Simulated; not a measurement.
Calculated with an electronic-structure code: TiCdN, relaxation

Input:

```yaml
crystal:
  lattice:
    - [3.68995, -0.040812, -0.01848]
    - [-0.034805, 3.207505, 0.017829]
    - [-0.039209, 0.044358, 7.84944]
  atoms:
    - { symbol: Ti, position: [0.007158, 0.502522, 0.078271], spin: 1.0 }
    - { symbol: Ti, position: [0.495326, 0.991154, 0.91617], spin: 1.0 }
    - { symbol: "N", position: [0.99263, 0.00519, 0.949604], spin: 0.0 }
    - { symbol: "N", position: [0.490516, 0.498965, 0.0492], spin: 0.0 }
    - { symbol: Cd, position: [0.00756, 0.991324, 0.329521], spin: 0.0 }
    - { symbol: Cd, position: [0.501431, 0.496169, 0.670355], spin: 0.0 }
kpoints:
  mp_grid: { grid: [5, 6, 3], shift: [0.5, 0.5, 0.5] }
magnetization:
  spin_polarized: true
scf:
  occupations: { method: fermi_dirac, width: 0.0405 }
  lower_state_search: "off"
hamiltonian:
  pseudopotentials: { kind: paw }
  xc: r2scan
basis:
  ecutwfc: 500
  fft_grid_basis: typed
relax:
  max_steps: 40
  cell: { p_target: 0.0 }
output:
  forces: true
  stress: true
  eigenvalues: true
  bader: false
  populations: true
  elf: true
  write_potential: true
  volumetric_format: npy
  dos:
    e_range: [-12, 8]
    de: 0.05
    projected: { site_lists: { Cd: [Cd], "N": ["N"], Ti: [Ti] } }
  write_density: true
checkpoint:
  read: saved_state
```

The command:

```bash
dft run input.yaml --threads 2 --pin off --max-ram 4096MiB --backend cpu --events-out ev --progress --plain --runs-dir out
```

Origin of the cell: a cell with some sites substituted, so it need not be a known compound.

The saved state is a converged single point of the same cell.

Excerpt of the output:

```
Pseudopotentials: kind: paw
Pseudopotential: Ti, paw, valence charge 12, recommended cutoff 500 eV (meta_gga), Ti.paw
Pseudopotential: N, paw, valence charge 5, recommended cutoff 500 eV (meta_gga), N.paw
Pseudopotential: Cd, paw, valence charge 20, recommended cutoff 500 eV (meta_gga), Cd.paw
Functional definition: r2SCAN
  exchange = r2scan_x(k0 = k0, k1 = k1, a1 = a1)
  correlation = r2scan_c
Crystal: 6 atoms, lattice volume = 92.886 Å³
Basis set: ecut = 500 eV, 2361 PW (Γ), exchange–correlation on 108×96×240 points (64 copies of the dense FFT grid, shifted against one another)
Bands: 46, of which v1, the nominal top of the filled ones, is band 37 counted from 1 (36 counted from 0)
Symmetry: 1 space group operations
[… 14 lines left out …]
Starting moments: Σ|m| = 2 μB on 2 of 6 sites; this step starts from the density that it was given
Functional: x = r2scan, c = r2scan; τ floored in thin density (d = 2e-4 eV/Å³)
SCF iter   1: F=-22316.602426 eV  HF=-22316.527291 eV  Δρ=2.17e-3  dr2=3.89e-3  dr2_τ=1.13e-3  dr2_m=2.79e-4  M=0.002 μB ∫|m|=0.011 μB
SCF iter   2: F=-22316.607732 eV  HF=-22316.597795 eV  Δρ=1.55e-3  dr2=1.23e-3  dr2_τ=2.50e-4  dr2_m=1.51e-4  M=0.001 μB ∫|m|=0.005 μB  κ⁻¹=1.0e0(r=1)
SCF iter   3: F=-22316.608552 eV  HF=-22316.605316 eV  Δρ=8.02e-4  dr2=3.36e-4  dr2_τ=6.65e-5  dr2_m=7.67e-5  M=0.001 μB ∫|m|=0.004 μB  κ⁻¹=5.4e-2(r=2)
SCF iter   4: F=-22316.608843 eV  HF=-22316.608040 eV  Δρ=2.65e-4  dr2=3.63e-5  dr2_τ=8.30e-6  dr2_m=3.91e-5  M=0.001 μB ∫|m|=0.003 μB  κ⁻¹=2.6e-3(r=3)
SCF iter   5: F=-22316.608878 eV  HF=-22316.608446 eV  Δρ=2.03e-4  dr2=2.02e-5  dr2_τ=4.62e-6  dr2_m=1.99e-5  M=0.001 μB ∫|m|=0.002 μB  κ⁻¹=4.5e-4(r=4)
SCF iter   6: F=-22316.608904 eV  HF=-22316.608681 eV  Δρ=1.34e-4  dr2=3.91e-6  dr2_τ=2.13e-6  dr2_m=1.02e-5  M=0.001 μB ∫|m|=0.002 μB  κ⁻¹=1.3e-4(r=5)
[… 2 lines left out …]
SCF iter   9: F=-22316.608927 eV  HF=-22316.608926 eV  Δρ=6.77e-6  dr2=1.30e-7  dr2_τ=4.39e-9  dr2_m=2.50e-8  M=0.000 μB ∫|m|=0.001 μB  κ⁻¹=4.0e-7(r=8)
SCF iter  10: F=-22316.608927 eV  HF=-22316.608927 eV  Δρ=5.74e-6  dr2=1.46e-8  dr2_τ=1.45e-9  dr2_m=1.58e-8  M=0.000 μB ∫|m|=0.000 μB
SCF iter  11: F=-22316.608927 eV  HF=-22316.608927 eV  Δρ=2.68e-6  dr2=9.08e-9  dr2_τ=3.47e-10  dr2_m=1.58e-9  M=0.000 μB ∫|m|=0.000 μB  κ⁻¹=1.0e0(r=1)
SCF iter  12: F=-22316.608927 eV  HF=-22316.608927 eV  Δρ=1.57e-6  dr2=5.54e-9  dr2_τ=1.31e-10  dr2_m=3.23e-10  M=0.000 μB ∫|m|=0.000 μB  κ⁻¹=7.0e-2(r=2)
SCF iter  13: F=-22316.608927 eV  HF=-22316.608927 eV  Δρ=1.00e-6  dr2=1.70e-9  dr2_τ=2.20e-11  dr2_m=6.04e-10  M=0.000 μB ∫|m|=0.000 μB  κ⁻¹=6.3e-3(r=3)
SCF iter  14: F=-22316.608927 eV  HF=-22316.608927 eV  Δρ=3.24e-7  dr2=4.81e-10  dr2_τ=4.19e-12  dr2_m=2.78e-11  M=-0.000 μB ∫|m|=0.000 μB
relax step   1: F+E_penalty+E_count = -22316.608927 eV  Δ(F+E_penalty+E_count) = +0.000e0 eV  max|allowed force component| = 4.140e0 eV/Å  Δτ_max = 0.0000 Å  P = +33.352 GPa  Ω = 92.886 Å³  ( […]
relax step   2: F+E_penalty+E_count = -22318.873281 eV  Δ(F+E_penalty+E_count) = -2.264e0 eV  max|allowed force component| = 1.615e0 eV/Å  Δτ_max = 0.1947 Å  P = +12.275 GPa  Ω = 101.583 Å³ […]
relax step   3: F+E_penalty+E_count = -22319.558162 eV  Δ(F+E_penalty+E_count) = -6.849e-1 eV  max|allowed force component| = 7.385e-1 eV/Å  Δτ_max = 0.1948 Å  P = +3.642 GPa  Ω = 103.883 Å³ […]
relax step   4: F+E_penalty+E_count = -22319.817583 eV  Δ(F+E_penalty+E_count) = -2.594e-1 eV  max|allowed force component| = 4.024e-1 eV/Å  Δτ_max = 0.1949 Å  P = +0.601 GPa  Ω = 102.302 Å³ […]
relax step   5: F+E_penalty+E_count = -22319.883116 eV  Δ(F+E_penalty+E_count) = -6.553e-2 eV  max|allowed force component| = 2.829e-1 eV/Å  Δτ_max = 0.0834 Å  P = -1.085 GPa  Ω = 103.430 Å³ […]
relax step   6: F+E_penalty+E_count = -22319.906557 eV  Δ(F+E_penalty+E_count) = -2.344e-2 eV  max|allowed force component| = 1.978e-1 eV/Å  Δτ_max = 0.0267 Å  P = -0.021 GPa  Ω = 101.505 Å³ […]
relax step   7: F+E_penalty+E_count = -22319.914971 eV  Δ(F+E_penalty+E_count) = -8.414e-3 eV  max|allowed force component| = 1.118e-1 eV/Å  Δτ_max = 0.0680 Å  P = +1.425 GPa  Ω = 98.269 Å³ […]
relax step   8: F+E_penalty+E_count = -22319.927553 eV  Δ(F+E_penalty+E_count) = -1.258e-2 eV  max|allowed force component| = 1.093e-1 eV/Å  Δτ_max = 0.0379 Å  P = +0.036 GPa  Ω = 100.036 Å³ […]
relax step   9: F+E_penalty+E_count = -22319.933513 eV  Δ(F+E_penalty+E_count) = -5.960e-3 eV  max|allowed force component| = 6.583e-2 eV/Å  Δτ_max = 0.0325 Å  P = -0.186 GPa  Ω = 100.627 Å³ […]
relax step  10: F+E_penalty+E_count = -22319.934796 eV  Δ(F+E_penalty+E_count) = -1.283e-3 eV  max|allowed force component| = 1.707e-2 eV/Å  Δτ_max = 0.0099 Å  P = +0.060 GPa  Ω = 100.442 Å³ […]
relax step  11: F+E_penalty+E_count = -22319.934856 eV  Δ(F+E_penalty+E_count) = -6.011e-5 eV  max|allowed force component| = 3.914e-3 eV/Å  Δτ_max = 0.0027 Å  P = -0.005 GPa  Ω = 100.455 Å³ […]
relax step  12: F+E_penalty+E_count = -22319.943707 eV  Δ(F+E_penalty+E_count) = -8.851e-3 eV  max|allowed force component| = 3.813e-3 eV/Å  Δτ_max = 0.0000 Å  P = +0.056 GPa  Ω = 100.455 Å³  stress off target by 1.29e-1 GPa […]
relax step  13: F+E_penalty+E_count = -22319.943710 eV  Δ(F+E_penalty+E_count) = -3.604e-6 eV  max|allowed force component| = 3.586e-3 eV/Å  Δτ_max = 0.0016 Å  P = -0.028 GPa  Ω = 100.489 Å³ […]
relax step  14: F+E_penalty+E_count = -22319.943723 eV  Δ(F+E_penalty+E_count) = -1.235e-5 eV  max|allowed force component| = 1.616e-3 eV/Å  Δτ_max = 0.0009 Å  P = +0.002 GPa  Ω = 100.484 Å³ […]
relax step  15: F+E_penalty+E_count = -22319.943736 eV  Δ(F+E_penalty+E_count) = -1.277e-5 eV  max|allowed force component| = 1.616e-3 eV/Å  Δτ_max = 0.0000 Å  P = +0.002 GPa  Ω = 100.484 Å³  stress off target by 6.14e-3 GPa […]
the starting moments were not kept: the SCF closed with an absolute magnetisation of 2.9e-7 μB, where they sum to 2 μB in size (2 sites). That is at most 0.1 of that sum. Measured as dr2_m me […]
SCF 15 converged in 4 iterations: F = -22319.943736 eV  dr2 = 4.27e-11
basis re-selected at this cell: Δ(F+E_penalty+E_count) = -1.277e-5 eV, ΔP = -0.000 GPa vs the last step (what re-selecting the basis moved, of the pressure what is left beyond the Pulay corre […]
SCF converged after 4 iterations
Stability not checked: this state was not tested for a lower state beside it, because the mixer in use, unlike msr1, does not test its closes by its own steps (another_mixer; see scf.mixing.algorithm and scf.lower_state_search)
Magnetization: -0.0000 μB (37.0000 up, 37.0000 down)
Absolute magnetization: 0.0000 μB (∫|ρ↑−ρ↓|, with the PAW one-centre terms)
Spin contamination: 0.0000 ħ² per cell (⟨S²⟩ above its minimum at these occupations)
Per-site moments (μB) at R_I (Å): [(-3.126e-8, 0.806319), (-3.547e-8, 0.806318), (3.498e-8, 0.806319), (3.513e-8, 0.806318), (-5.853e-9, 1.205590), (-6.329e-9, 1.205590)]
Free energy (F): -22319.943736 eV
Harris-Foulkes:  -22319.943736 eV  (|F-HF|=1.28e-9)
Internal energy: -22319.936265 eV  (E = F + TS)
E sigma→0 (E₀):  -22319.940001 eV
Entropy (-TS):   -0.007470 eV (-1.245 meV/atom)
Fermi energy:    11.756768 eV
--- Per-component energies (eV) ---
  E_band       = -1317.052525
  E_kinetic    = 1821.114907
  E_local      = -9046.750116  (includes V_loc(G=0)·N_el)
  E_nonlocal   = 165.830082
  E_hartree    = 4062.097774
  E_xc         = -644.708968
  E_vxc        = -932.109655  (∫ρ·V_xc dr)
  E_paw        = -10577.763169  (= ΣΔE_a)
  E_vpaw       = -1513.230708  (= ΣTr[D̂ρ^β])
  E_aug_tail   = 0.000235  (compensation charges beyond the density's cutoff)
  E_vtau       = 63.897356  (kinetic-family band-sum trace: ∫τ·v_τ [+ j·A + Jᵃ·Aᵃ] dr)
  E_ewald      = -8098.061425
  E_core_change = -1.695585  (= ΣΔE_core)
  E_smearing   = -0.007470  (= −TS)
  Σ components = -22319.943736   (vs F -22319.943736, Δ=0.00e0)
--- Forces (eV/Å), atoms counted from 1 ---
  atom   1  Ti    -0.000355     0.000501    -0.000717
  atom   2  Ti     0.000277    -0.000434     0.000671
  atom   3  N     -0.001531     0.000271     0.000176
  atom   4  N      0.001611    -0.000268    -0.000162
  atom   5  Cd    -0.000338    -0.000001    -0.000093
  atom   6  Cd     0.000308     0.000032     0.000125
  max |Σ_I F_I| component: 9.95e-5 eV/Å
--- Stress (GPa, compression-positive) ---
        0.000656      -0.003222       0.001342
       -0.003222       0.003977      -0.000412
        0.001341      -0.000412       0.000492
  P = ⅓ Tr σ = 0.0017 GPa (0.017 kbar)
--- Relaxed structure (13 steps of the walk, 13 accepted, 2 SCFs on fresh bases) ---
  F+E_penalty+E_count = -22319.943736 eV   max|allowed force component| = 1.616e-3 eV/Å   (the final SCF, on the basis selected at the relaxed cell)
  cell:  # Å, volume = 100.4839 Å³
    - [4.079249, 0.001640, -0.210627]
    - [-0.001238, 3.330012, 3.757e-5]
    - [-0.454218, -1.764e-5, 7.420704]
  atoms:
    - { symbol: Ti, position: [0.014362, 0.497544, 0.070999] }
    - { symbol: Ti, position: [0.483825, 0.997569, 0.926707] }
    - { symbol: N, position: [0.988474, -0.002443, 0.932385] }
    - { symbol: N, position: [0.509712, 0.497556, 0.065321] }
    - { symbol: Cd, position: [-0.017728, 0.997551, 0.412549] }
    - { symbol: Cd, position: [0.515976, 0.497548, 0.585160] }
--- Löwdin populations: 6 sites ---
  site symbol       q [e]    m [muB]
     0     Ti     11.2879    -0.0000
     1     Ti     11.2879    -0.0000
     2      N      5.8081     0.0000
     3      N      5.8081     0.0000
     4     Cd     19.4324     0.0000
     5     Cd     19.4324     0.0000
  spilling = 0.012746 (of n_electrons = 74.000000)
```

The starting structure.

Space group P1 (No. 1); the run's cell has a = 3.690 Å, b = 3.208 Å, c = 7.850 Å, α = 89.35°, β = 90.58°, γ = 91.26°. Shortest distances: N–Ti 1.80 Å, Cd–Ti 2.51 Å, N–N 2.52 Å, Ti–Ti 2.68 Å, Cd–N 2.97 Å, Cd–Cd 3.21 Å.

After:

Space group P2_1/m (No. 11); the run's cell has a = 4.085 Å, b = 3.330 Å, c = 7.435 Å, α = 90.00°, β = 96.46°, γ = 90.00°. Shortest distances: N–Ti 1.95 Å, N–N 2.79 Å, Ti–Ti 2.84 Å, Cd–Cd 2.92 Å, Cd–Ti 3.05 Å, Cd–N 3.47 Å.

* Free energy lowered by: 555.8 meV/atom
* Volume change: 8.18 %
* Final pressure: 0.00 GPa
* Relaxation steps listed: 15
* Formation energy (elements under the same functional, gases as molecules, uncorrected): -0.869 eV/atom

Caveats: a starting moment was lost; no moments, though an odd count or open d shells may carry them; the k mesh is coarse if the cell is a metal.

Time: 18 min on 2 threads of Intel(R) Xeon(R) Platinum 8375C CPU @ 2.90GHz (Ice Lake) (shared host), peak memory 0.84 GiB, from a saved density.
